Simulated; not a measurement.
# Notes on ZrCo$_{3}$B$_{2}$

```
Zr B Co
1.0
     4.79000    0.00000    0.00000
    -2.39500    4.14826    0.00000
     0.00000    0.00000    2.93157
Zr B Co
1 2 3
Direct
  0.00000 0.00000 0.00000
  0.33330 0.66670 0.00000
  0.66660 0.33330 0.00000
  0.50000 0.00000 0.50000
  0.50000 0.50000 0.50000
  0.00000 0.50000 0.50000
```

The numbers come from plane-wave PAW DFT: PBE, no spin polarisation, 420 eV, 6×6×9 Γ-centred k points, methfessel-paxton occupations (width 0.0295 eV). Nothing was relaxed.

Charges: Bader charges in e: Zr +1.57, Co -0.27, B -0.38. In the mean Zr gives up most and B takes most.
Formation energy: -0.54 eV an atom against the elements' usual phases (free molecules for gases, crystals otherwise, with no correction for O₂ or N₂), so it is bound against them; other compounds may still compete. Relaxing would lower it.
Stress: The pressure is 17.9 GPa (compression positive), so with the atoms held at these fractions the cell would first expand. The principal stresses 16.3, 16.3, 21.0 GPa differ, so its shape would change too.
Forces: The forces vanish by the symmetry of the sites.
Electronic structure: It is a metal, with about 3.1 states/eV a cell as the mean within 0.25 eV of the Fermi level, mostly Co d (60 %) and Zr d (24 %).

Origin: a known structure type with other elements, at an estimated volume, so it need not be a known compound. Caveats: no spin polarisation, so a magnetic state may lie lower; atoms or cell far from equilibrium.

The run behind this (6 atoms in its input) needed 67 s of wall time on one thread (processor not recorded). The program was a development build.
